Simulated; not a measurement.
Computed with an electronic-structure code, DFT PBE, scalar-relativistic, plane waves, PAW. Settings: cutoff 420 eV, Γ-centred meshes spaced at most about 0.3 Å⁻¹, and about 0.25 Å⁻¹ or finer for metals (2π included), Gaussian smearing. No spin polarisation in the final relaxations.

These are static total energies at zero pressure.

Compare these two cells of Ta2Mo, each relaxed at this level.

A.

```xyz
6
Lattice="0.0000 3.8002 3.8002 3.8002 0.0000 3.8002 3.8002 3.8002 0.0000" Properties=species:S:1:pos:R:3 pbc="T T T"
Ta    2.8501    2.8501    4.7502
Ta    2.8501    4.7502    2.8501
Ta    4.7502    4.7502    4.7502
Ta    4.7502    2.8501    2.8501
Mo    1.9001    1.9001    1.9001
Mo    0.0000    0.0000    0.0000
```

B.

```xyz
3
Lattice="4.3770 0.0000 0.0000 0.0000 4.3770 0.0000 0.0000 0.0000 3.1722" Properties=species:S:1:pos:R:3 pbc="T T T"
Ta    0.0000    2.1885    1.5861
Ta    2.1885    0.0000    1.5861
Mo    0.0000    0.0000    0.0000
```

Task: Which is lower in energy, and by how much?

Result: A is lower, by 282 meV/atom. A has the cubic Laves (C15) type, space group Fd-3m (No. 227), 18.3 Å³/atom and no gap on its mesh; B has space group P4/mmm (No. 123), 20.3 Å³/atom and no gap. Counting all near atoms (those within 1.25 times the shortest distance at each site; a plus sign parts nearer from farther groups), A has Ta 6+6, Mo 16 and B has Ta 4+6, Mo 8+2. The denser one is the lower, and pressure would at first widen the difference. Even the lower one lies +0.39 eV/atom against the reference forms of the elements (uncorrected), so neither is stable at this level. Both come from invented guesses.

Spin–orbit coupling, which can matter for Ta, is left out. Cells relaxed within their symmetry can be saddle points.

Run times: of two of the runs behind this (PBE cell relaxation; inputs of 3 to 6 atoms), the shorter needed 22 s of wall time and the longer 33 s, on one thread of Intel Xeon 6975P-C (Granite Rapids). Launch command: `dft run input.yaml --threads 1 --pin off --max-ram 2560MiB --backend cpu --events-out ev --progress --plain --runs-dir out`. The hosts were shared, and the program was a development build.
